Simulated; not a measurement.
# 72-atom supercell of rutile MgF2, part 3 of 3

PAW. The steps go on from the part before.

## 4. r²SCAN on the same atoms

File in.yaml:

```yaml
crystal:
  lattice:
    - [9.277031, 0.000000, 0.000000]
    - [0.000000, 9.277031, 0.000000]
    - [0.000000, 0.000000, 9.187052]
  atoms:
    - { symbol: Mg, position: [0.000000, 0.000000, 0.000000] }
    - { symbol: Mg, position: [0.000000, 0.000000, 0.333333] }
    - { symbol: Mg, position: [0.000000, 0.000000, 0.666667] }
    - { symbol: Mg, position: [0.000000, 0.500000, 0.000000] }
    - { symbol: Mg, position: [0.000000, 0.500000, 0.333333] }
    - { symbol: Mg, position: [0.000000, 0.500000, 0.666667] }
    - { symbol: Mg, position: [0.500000, 0.000000, 0.000000] }
    - { symbol: Mg, position: [0.500000, 0.000000, 0.333333] }
    - { symbol: Mg, position: [0.500000, 0.000000, 0.666667] }
    - { symbol: Mg, position: [0.500000, 0.500000, 0.000000] }
    - { symbol: Mg, position: [0.500000, 0.500000, 0.333333] }
    - { symbol: Mg, position: [0.500000, 0.500000, 0.666667] }
    - { symbol: Mg, position: [0.250000, 0.250000, 0.166667] }
    - { symbol: Mg, position: [0.250000, 0.250000, 0.500000] }
    - { symbol: Mg, position: [0.250000, 0.250000, 0.833333] }
    - { symbol: Mg, position: [0.250000, 0.750000, 0.166667] }
    - { symbol: Mg, position: [0.250000, 0.750000, 0.500000] }
    - { symbol: Mg, position: [0.250000, 0.750000, 0.833333] }
    - { symbol: Mg, position: [0.750000, 0.250000, 0.166667] }
    - { symbol: Mg, position: [0.750000, 0.250000, 0.500000] }
    - { symbol: Mg, position: [0.750000, 0.250000, 0.833333] }
    - { symbol: Mg, position: [0.750000, 0.750000, 0.166667] }
    - { symbol: Mg, position: [0.750000, 0.750000, 0.500000] }
    - { symbol: Mg, position: [0.750000, 0.750000, 0.833333] }
    - { symbol: F, position: [0.151690, 0.151690, 0.000000] }
    - { symbol: F, position: [0.151690, 0.151690, 0.333333] }
    - { symbol: F, position: [0.151690, 0.151690, 0.666667] }
    - { symbol: F, position: [0.151690, 0.651690, 0.000000] }
    - { symbol: F, position: [0.151690, 0.651690, 0.333333] }
    - { symbol: F, position: [0.151690, 0.651690, 0.666667] }
    - { symbol: F, position: [0.651690, 0.151690, 0.000000] }
    - { symbol: F, position: [0.651690, 0.151690, 0.333333] }
    - { symbol: F, position: [0.651690, 0.151690, 0.666667] }
    - { symbol: F, position: [0.651690, 0.651690, 0.000000] }
    - { symbol: F, position: [0.651690, 0.651690, 0.333333] }
    - { symbol: F, position: [0.651690, 0.651690, 0.666667] }
    - { symbol: F, position: [0.348310, 0.348310, 0.000000] }
    - { symbol: F, position: [0.348310, 0.348310, 0.333333] }
    - { symbol: F, position: [0.348310, 0.348310, 0.666667] }
    - { symbol: F, position: [0.348310, 0.848310, 0.000000] }
    - { symbol: F, position: [0.348310, 0.848310, 0.333333] }
    - { symbol: F, position: [0.348310, 0.848310, 0.666667] }
    - { symbol: F, position: [0.848310, 0.348310, 0.000000] }
    - { symbol: F, position: [0.848310, 0.348310, 0.333333] }
    - { symbol: F, position: [0.848310, 0.348310, 0.666667] }
    - { symbol: F, position: [0.848310, 0.848310, 0.000000] }
    - { symbol: F, position: [0.848310, 0.848310, 0.333333] }
    - { symbol: F, position: [0.848310, 0.848310, 0.666667] }
    - { symbol: F, position: [0.098310, 0.401690, 0.166667] }
    - { symbol: F, position: [0.098310, 0.401690, 0.500000] }
    - { symbol: F, position: [0.098310, 0.401690, 0.833333] }
    - { symbol: F, position: [0.098310, 0.901690, 0.166667] }
    - { symbol: F, position: [0.098310, 0.901690, 0.500000] }
    - { symbol: F, position: [0.098310, 0.901690, 0.833333] }
    - { symbol: F, position: [0.598310, 0.401690, 0.166667] }
    - { symbol: F, position: [0.598310, 0.401690, 0.500000] }
    - { symbol: F, position: [0.598310, 0.401690, 0.833333] }
    - { symbol: F, position: [0.598310, 0.901690, 0.166667] }
    - { symbol: F, position: [0.598310, 0.901690, 0.500000] }
    - { symbol: F, position: [0.598310, 0.901690, 0.833333] }
    - { symbol: F, position: [0.401690, 0.098310, 0.166667] }
    - { symbol: F, position: [0.401690, 0.098310, 0.500000] }
    - { symbol: F, position: [0.401690, 0.098310, 0.833333] }
    - { symbol: F, position: [0.401690, 0.598310, 0.166667] }
    - { symbol: F, position: [0.401690, 0.598310, 0.500000] }
    - { symbol: F, position: [0.401690, 0.598310, 0.833333] }
    - { symbol: F, position: [0.901690, 0.098310, 0.166667] }
    - { symbol: F, position: [0.901690, 0.098310, 0.500000] }
    - { symbol: F, position: [0.901690, 0.098310, 0.833333] }
    - { symbol: F, position: [0.901690, 0.598310, 0.166667] }
    - { symbol: F, position: [0.901690, 0.598310, 0.500000] }
    - { symbol: F, position: [0.901690, 0.598310, 0.833333] }
  symmetry: { detect: false }
kpoints:
  mp_grid: { grid: [1, 1, 1], shift: [0.25, 0.25, 0.25] }
hamiltonian:
  xc: r2scan
scf:
  occupations: { method: fermi_dirac, width: 0.01 }
output:
  forces: true
  eigenvalues: true
  populations: true
  eigenstates: { kpoints: [[0.25, 0.25, 0.25]], e_range: [-6.0, 6.0], localisation: true }
```

Standard output:

```text
Pseudopotentials: kind: paw
Functional definition: r2SCAN
  parameter k0 = 0.174
  parameter k1 = 0.065
  parameter a1 = 4.9479
  exchange = r2scan_x(k0 = k0, k1 = k1, a1 = a1)
  correlation = r2scan_c
Crystal: 72 atoms, lattice volume = 790.668 Å³
Basis set: ecut = 500 eV, 20037 PW (Γ), exchange–correlation on 288×288×288 points (64 copies of the dense FFT grid, shifted against one another)
Bands: 360, of which v1, the nominal top of the filled ones, is band 288 counted from 1 (287 counted from 0)
Symmetry: 1 space group operations
k-points: 1
Non-local potential: Mg, projectors of the file, l = 0: 3, l = 1: 2, l = 2: 1
Non-local potential: F, projectors of the file, l = 0: 2, l = 1: 2, l = 2: 1
PAW form: soft (Blöchl's): semilocal exchange-correlation on the pseudo side does not see the compensation charge
PAW frozen core: Mg, regenerated for the run's functional (the file was generated under x = pbe(κ = 0.804, μ = 0.2195149727645171), c = pbe(β = 0.06672455060314922))
PAW frozen core: F, regenerated for the run's functional (the file was generated under x = pbe(κ = 0.804, μ = 0.2195149727645171), c = pbe(β = 0.06672455060314922))
PAW one-centre angular grid: Mg, 302 points (default); XC on 224 Gauss nodes
PAW one-centre angular grid: F, 302 points (default); XC on 160 Gauss nodes
Initial density: superposition of atomic densities (neutral atoms: chi_scale 0, normalization atom), corrected by the library's trained network
Initial wavefunctions: pseudopotential atomic-orbital guess
Functional: x = r2scan, c = r2scan; τ floored in thin density (d = 2e-4 eV/Å³)
SCF iter   1: F=—  HF=-85237.449885 eV  |F-HF|=—  |Δ(HF+E_count)|=         —  Δρ=8.87e-3  dr2=4.00e-1  dr2_τ=1.70e0  ethr=1.77e-3  ⟨swp⟩=6.0  Hψ=1535  notcnv=0  defer=13
preconditioner: auto → Resta (q_TF=auto, 2.588 Å⁻¹)  ε∞=2.5  [insulator: Δε(μ)=8.821 eV  Ē_g=21.175 eV  σ=0.010 eV  W_gap=1.00  n_scr=250 (ndim 8)  ℏωp=25.9 eV  f_vac=0.094  D(μ)=0.00/eV (n_scr^D=0)  ε∞_Penn≈2.5]
SCF iter   2: F=—  HF=-85238.919897 eV  |F-HF|=—  |Δ(HF+E_count)|=    1.47e0  Δρ=4.05e-3  dr2=5.29e-2  dr2_τ=1.02e-2  ethr=6.94e-5  ⟨swp⟩=3.0  Hψ=686  notcnv=0  defer=68
SCF iter   3: F=—  HF=-85238.922616 eV  |F-HF|=—  |Δ(HF+E_count)|=   2.72e-3  Δρ=1.19e-3  dr2=7.37e-3  dr2_τ=8.90e-4  ethr=9.19e-6  ⟨swp⟩=3.0  Hψ=493  notcnv=0  defer=68
SCF iter   4: F=—  HF=-85238.921966 eV  |F-HF|=—  |Δ(HF+E_count)|=   6.50e-4  Δρ=3.28e-4  dr2=3.06e-4  dr2_τ=6.43e-5  ethr=1.28e-6  ⟨swp⟩=2.0  Hψ=440  notcnv=0  defer=68
SCF iter   5: F=—  HF=-85238.921708 eV  |F-HF|=—  |Δ(HF+E_count)|=   2.58e-4  Δρ=5.38e-5  dr2=1.05e-5  dr2_τ=4.02e-6  ethr=5.31e-8  ⟨swp⟩=2.0  Hψ=480  notcnv=0  defer=68
SCF iter   6: F=—  HF=-85238.922652 eV  |F-HF|=—  |Δ(HF+E_count)|=   9.44e-4  Δρ=6.84e-6  dr2=1.17e-7  dr2_τ=6.04e-8  ethr=1.83e-9  ⟨swp⟩=2.0  Hψ=556  notcnv=0  defer=68
SCF iter   7: F=-85238.922652 eV  HF=-85238.922652 eV  |F-HF|=8.59e-10  |Δ(HF+E_count)|=   2.58e-7  Δρ=1.79e-6  dr2=1.43e-8  dr2_τ=1.83e-9  ethr=1.74e-11  ⟨swp⟩=11.0  Hψ=1915  notcnv=0
SCF 1 converged in 7 iterations: F = -85238.922652 eV  dr2 = 1.43e-8
NSCF: frozen V_eff on 1 k-points
SCF converged after 7 iterations
Free energy (F): -85238.922652 eV
Harris-Foulkes:  -85238.922652 eV  (|F-HF|=8.59e-10)
Internal energy: -85238.922652 eV  (E = F + TS)
E sigma→0 (E₀):  -85238.922652 eV
Fermi energy:    5.919321 eV
--- Per-component energies (eV) ---
  E_band       = -10579.917558
  E_kinetic    = 11904.869897
  E_local      = -64010.755334  (includes V_loc(G=0)·N_el)
  E_nonlocal   = 5783.117849
  E_hartree    = 23120.994293
  E_xc         = -4501.552740
  E_vxc        = -6595.482501  (∫ρ·V_xc dr)
  E_paw        = -16868.597206  (= ΣΔE_a)
  E_vpaw       = -4384.632462  (= ΣTr[D̂ρ^β])
  E_aug_tail   = 0.052177  (compensation charges beyond the density's cutoff)
  E_vtau       = 480.918100  (kinetic-family band-sum trace: ∫τ·v_τ [+ j·A + Jᵃ·Aᵃ] dr)
  E_ewald      = -40664.915799
  E_core_change = -2.135789  (= ΣΔE_core)
  E_smearing   = -0.000000  (= −TS)
  E_closure    = -0.000000  (closes the sum)
  Σ components = -85238.922652   (vs F -85238.922652, Δ=0.00e0)
--- Forces (eV/Å), atoms counted from 1 ---
  atom   1  Mg    -0.00000017    -0.00000032    -0.00000018
  atom   2  Mg     0.00000056    -0.00000003     0.00005212
  atom   3  Mg     0.00000023    -0.00000078    -0.00005204
  atom   4  Mg     0.00000015     0.00000021     0.00000013
  atom   5  Mg     0.00000014     0.00000029     0.00005177
  atom   6  Mg    -0.00000005    -0.00000060    -0.00005195
  atom   7  Mg    -0.00000018    -0.00000028     0.00000010
  atom   8  Mg     0.00000018     0.00000004     0.00005211
  atom   9  Mg    -0.00000056     0.00000022    -0.00005226
  atom  10  Mg    -0.00000051    -0.00000022     0.00000022
  atom  11  Mg    -0.00000034     0.00000046     0.00005191
  atom  12  Mg    -0.00000030     0.00000064    -0.00005217
  atom  13  Mg    -0.00000020     0.00000010    -0.00005176
  atom  14  Mg     0.00000023    -0.00000023    -0.00000018
  atom  15  Mg     0.00000015     0.00000020     0.00005198
  atom  16  Mg     0.00000026    -0.00000025    -0.00005200
  atom  17  Mg    -0.00000003     0.00000000     0.00000007
  atom  18  Mg    -0.00000006     0.00000038     0.00005191
  atom  19  Mg    -0.00000004    -0.00000022    -0.00005199
  atom  20  Mg     0.00000003    -0.00000002     0.00000013
  atom  21  Mg    -0.00000015    -0.00000009     0.00005181
  atom  22  Mg    -0.00000004     0.00000019    -0.00005196
  atom  23  Mg    -0.00000004    -0.00000017     0.00000022
  atom  24  Mg     0.00000002    -0.00000018     0.00005177
  atom  25  F     -0.00731681    -0.00731664    -0.00001448
  atom  26  F     -0.00732014    -0.00732001     0.00001708
  atom  27  F     -0.00732072    -0.00732077    -0.00004630
  atom  28  F     -0.00731687    -0.00731691    -0.00001452
  atom  29  F     -0.00732086    -0.00732090     0.00001701
  atom  30  F     -0.00732092    -0.00732064    -0.00004618
  atom  31  F     -0.00731680    -0.00731685    -0.00001449
  atom  32  F     -0.00732002    -0.00732013     0.00001716
  atom  33  F     -0.00731953    -0.00731935    -0.00004636
  atom  34  F     -0.00731689    -0.00731696    -0.00001451
  atom  35  F     -0.00732030    -0.00732033     0.00001720
  atom  36  F     -0.00731966    -0.00732002    -0.00004637
  atom  37  F      0.00731653     0.00731672     0.00001463
  atom  38  F      0.00732005     0.00732010     0.00004618
  atom  39  F      0.00732069     0.00732050    -0.00001703
  atom  40  F      0.00731672     0.00731674     0.00001462
  atom  41  F      0.00732090     0.00732083     0.00004615
  atom  42  F      0.00732050     0.00732086    -0.00001697
  atom  43  F      0.00731694     0.00731684     0.00001450
  atom  44  F      0.00732008     0.00732008     0.00004647
  atom  45  F      0.00731946     0.00731951    -0.00001716
  atom  46  F      0.00731691     0.00731691     0.00001463
  atom  47  F      0.00732022     0.00732034     0.00004628
  atom  48  F      0.00731995     0.00731982    -0.00001712
  atom  49  F      0.00734463    -0.00734468    -0.00003192
  atom  50  F      0.00734112    -0.00734165    -0.00000008
  atom  51  F      0.00734430    -0.00734444     0.00003193
  atom  52  F      0.00734447    -0.00734456    -0.00003207
  atom  53  F      0.00734102    -0.00734115    -0.00000005
  atom  54  F      0.00734435    -0.00734463     0.00003203
  atom  55  F      0.00734443    -0.00734488    -0.00003186
  atom  56  F      0.00734182    -0.00734154     0.00000026
  atom  57  F      0.00734492    -0.00734498     0.00003150
  atom  58  F      0.00734469    -0.00734432    -0.00003200
  atom  59  F      0.00734178    -0.00734152     0.00000013
  atom  60  F      0.00734492    -0.00734471     0.00003183
  atom  61  F     -0.00734453     0.00734477    -0.00003196
  atom  62  F     -0.00734132     0.00734169    -0.00000003
  atom  63  F     -0.00734447     0.00734486     0.00003214
  atom  64  F     -0.00734466     0.00734432    -0.00003207
  atom  65  F     -0.00734114     0.00734121     0.00000006
  atom  66  F     -0.00734465     0.00734465     0.00003200
  atom  67  F     -0.00734482     0.00734460    -0.00003172
  atom  68  F     -0.00734167     0.00734163     0.00000006
  atom  69  F     -0.00734502     0.00734463     0.00003168
  atom  70  F     -0.00734446     0.00734458    -0.00003182
  atom  71  F     -0.00734185     0.00734129     0.00000032
  atom  72  F     -0.00734475     0.00734445     0.00003157
  max |Σ_I F_I| component: 2.15e-6 eV/Å
--- Band table (eV) ---
  k-point 0: bands = ["-71.5710", "-71.5708", "-71.5708", "-71.5707", "-71.5706", "-71.5705", "-71.5705", "-71.5703", "-71.5701", "-71.5699", "-71.5699", "-71.5699", "-71.5698", "-71.5697", "-71.5697", "-71.5696", "-71.5690", "-71.5690", "-71.5690", "-71.5690", "-71.5689", "-71.5689", "-71.5689", "-71.5689", "-36.7135", "-36.7135", "-36.7127", "-36.7127", "-36.7127", "-36.7125", "-36.7117", "-36.7116", "-36.7062", "-36.7058", "-36.7048", "-36.7045", "-36.7045", "-36.7043", "-36.7028", "-36.7028", "-36.7004", "-36.7001", "-36.6997", "-36.6997", "-36.6997", "-36.6994", "-36.6985", "-36.6985", "-36.6948", "-36.6948", "-36.6941", "-36.6939", "-36.6938", "-36.6938", "-36.6936", "-36.6935", "-36.6935", "-36.6935", "-36.6933", "-36.6933", "-36.6932", "-36.6932", "-36.6926", "-36.6923", "-36.6813", "-36.6813", "-36.6795", "-36.6794", "-36.6794", "-36.6792", "-36.6780", "-36.6779", "-36.6775", "-36.6775", "-36.6775", "-36.6774", "-36.6774", "-36.6773", "-36.6773", "-36.6773", "-36.6773", "-36.6773", "-36.6773", "-36.6772", "-36.6772", "-36.6772", "-36.6766", "-36.6766", "-36.6753", "-36.6741", "-36.6741", "-36.6741", "-36.6735", "-36.6729", "-36.6729", "-36.6724", "-20.0567", "-19.8864", "-19.8840", "-19.8840", "-19.7628", "-19.7480", "-19.7480", "-19.6560", "-19.6378", "-19.6290", "-19.6234", "-19.6234", "-19.5614", "-19.5614", "-19.5554", "-19.5442", "-19.5442", "-19.5265", "-19.4858", "-19.4677", "-19.4677", "-19.4372", "-19.4164", "-19.3894", "-19.3752", "-19.3492", "-19.3416", "-19.3310", "-19.3283", "-19.3283", "-19.3241", "-19.3230", "-19.3195", "-19.3181", "-19.3138", "-19.3138", "-19.3117", "-19.3117", "-19.3054", "-19.3054", "-19.3035", "-19.2943", "-19.2799", "-19.2799", "-19.2776", "-19.2619", "-19.2619", "-19.2529", "-2.1348", "-1.8807", "-1.8488", "-1.7940", "-1.7680", "-1.7680", "-1.6324", "-1.5884", "-1.5884", "-1.5871", "-1.5871", "-1.5410", "-1.5269", "-1.5019", "-1.3956", "-1.3956", "-1.3001", "-1.2339", "-1.2339", "-1.2327", "-1.2327", "-1.1460", "-1.1334", "-1.0793", "-1.0793", "-1.0055", "-0.9864", "-0.9864", "-0.9829", "-0.8659", "-0.8043", "-0.7919", "-0.7919", "-0.7344", "-0.7075", "-0.7004", "-0.6781", "-0.6290", "-0.5891", "-0.5891", "-0.5349", "-0.5107", "-0.5004", "-0.4903", "-0.4903", "-0.4723", "-0.4723", "-0.3416", "-0.3416", "-0.2157", "-0.2026", "-0.2001", "-0.1968", "-0.1873", "-0.1873", "-0.1712", "-0.1411", "-0.1075", "-0.0699", "-0.0699", "-0.0583", "-0.0583", "-0.0047", "0.0854", "0.0937", "0.0937", "0.1330", "0.1343", "0.1501", "0.1963", "0.2184", "0.2184", "0.2434", "0.2452", "0.2527", "0.2610", "0.3139", "0.3395", "0.3395", "0.3470", "0.3697", "0.3697", "0.3880", "0.3897", "0.3897", "0.3920", "0.3993", "0.4072", "0.4111", "0.4741", "0.4741", "0.4959", "0.4959", "0.5172", "0.5172", "0.5464", "0.5543", "0.5543", "0.5686", "0.5773", "0.5773", "0.5774", "0.5968", "0.7326", "0.7492", "0.7572", "0.7572", "0.8104", "0.8504", "0.8504", "0.9199", "0.9347", "0.9455", "0.9593", "0.9731", "0.9731", "0.9820", "0.9820", "1.0288", "1.0352", "1.0352", "1.0366", "1.0399", "1.0412", "1.1009", "1.1009", "1.1359", "1.1455", "1.1455", "1.1474", "1.1616", "1.1837", "1.1905", "1.1924", "1.2411", "1.2462", "1.2462", "1.3073", "1.3073", "1.3148", "1.3763", "1.3763", "1.3827", "1.5899", "10.2487", "11.4948", "11.4948", "11.5852", "12.5366", "12.6009", "12.6009", "13.2860", "13.2860", "13.4637", "13.5737", "14.0782", "14.1904", "14.2532", "14.2532", "14.2856", "14.2856", "14.8311", "14.8473", "14.8480", "14.8801", "15.1234", "15.4675", "15.5527", "15.5527", "15.5988", "15.5988", "15.6197", "15.8100", "15.8722", "15.9737", "16.1049", "16.2769", "16.3441", "16.3441", "16.5274", "16.5274", "16.5704", "16.5704", "16.5896", "16.6929", "16.9163", "17.0121", "17.3180", "17.3180", "17.3233", "17.3233", "17.3615", "17.4511", "17.5895", "17.6563", "17.6571", "17.7394", "17.7394", "17.9606", "18.0364", "18.0364", "18.1047", "18.2186", "18.2964", "18.2964", "18.4538", "18.4538", "18.5112", "18.5112", "18.5641", "18.5641", "18.6076", "18.6456", "18.6975", "18.7325", "18.7474"]
--- Löwdin populations: 72 sites ---
  site symbol       q [e]
     0     Mg      8.3236
     1     Mg      8.3236
     2     Mg      8.3236
     3     Mg      8.3236
     4     Mg      8.3236
     5     Mg      8.3236
     6     Mg      8.3236
     7     Mg      8.3236
     8     Mg      8.3236
     9     Mg      8.3236
    10     Mg      8.3236
    11     Mg      8.3236
    12     Mg      8.3235
    13     Mg      8.3235
    14     Mg      8.3235
    15     Mg      8.3235
    16     Mg      8.3235
    17     Mg      8.3235
    18     Mg      8.3235
    19     Mg      8.3235
    20     Mg      8.3235
    21     Mg      8.3235
    22     Mg      8.3235
    23     Mg      8.3235
    24      F      7.7919
    25      F      7.7919
    26      F      7.7919
    27      F      7.7919
    28      F      7.7919
    29      F      7.7919
    30      F      7.7919
    31      F      7.7919
    32      F      7.7919
    33      F      7.7919
    34      F      7.7919
    35      F      7.7919
    36      F      7.7919
    37      F      7.7919
    38      F      7.7919
    39      F      7.7919
    40      F      7.7919
    41      F      7.7919
    42      F      7.7919
    43      F      7.7919
    44      F      7.7919
    45      F      7.7919
    46      F      7.7919
    47      F      7.7919
    48      F      7.7919
    49      F      7.7919
    50      F      7.7919
    51      F      7.7919
    52      F      7.7919
    53      F      7.7919
    54      F      7.7919
    55      F      7.7919
    56      F      7.7919
    57      F      7.7919
    58      F      7.7919
    59      F      7.7919
    60      F      7.7919
    61      F      7.7919
    62      F      7.7919
    63      F      7.7919
    64      F      7.7919
    65      F      7.7919
    66      F      7.7919
    67      F      7.7919
    68      F      7.7919
    69      F      7.7919
    70      F      7.7919
    71      F      7.7919
  spilling = 0.003856 (of n_electrons = 576.000000)
```

Run time: 47 s. Hardware: 7 threads, shared host; peak memory 3.6 GiB.

Spacing of the frontier levels at the single k point (¼, ¼, ¼): 8.66 eV (1.590 to 10.249 eV).

Frontier states and how far they spread:

```csv
level (eV),spin,filling,atoms sharing it,main element,its share,largest atom
-0.28,both,2.00,35.8,F,0.99,–
-0.28,both,2.00,35.8,F,0.99,–
-0.28,both,2.00,46.0,F,0.98,–
-0.21,both,2.00,34.9,F,0.99,–
-0.21,both,2.00,34.9,F,0.99,–
-0.21,both,2.00,48.7,F,0.99,–
0.00,both,2.00,48.5,F,0.99,–
8.66,both,0.00,70.7,F,0.73,–
```

## 5. What came out

This closing draws on all 3 parts.

| level | time | top filled to lowest empty (eV) | energy (eV/atom) | pressure (GPa) |
| --- | --- | --- | --- | --- |
| PBEsol | 23 s (7 CPU threads) | 7.58 | -1172.6487 | 0.01 |
| HSE06 | 5.7 min (7 CPU threads) | 10.07 | -1181.8829 | - |
| r²SCAN | 47 s (7 CPU threads) | 8.66 | -1183.8739 | - |

At the same k points, PBEsol gives a spacing 2.49 eV smaller and r²SCAN gives a spacing 1.41 eV smaller than the 10.07 eV of HSE06. The price of HSE06 is about 15 times the time of PBEsol here. With one k point the spacing samples only the states that fold onto it, so it can exceed the gap over the zone.
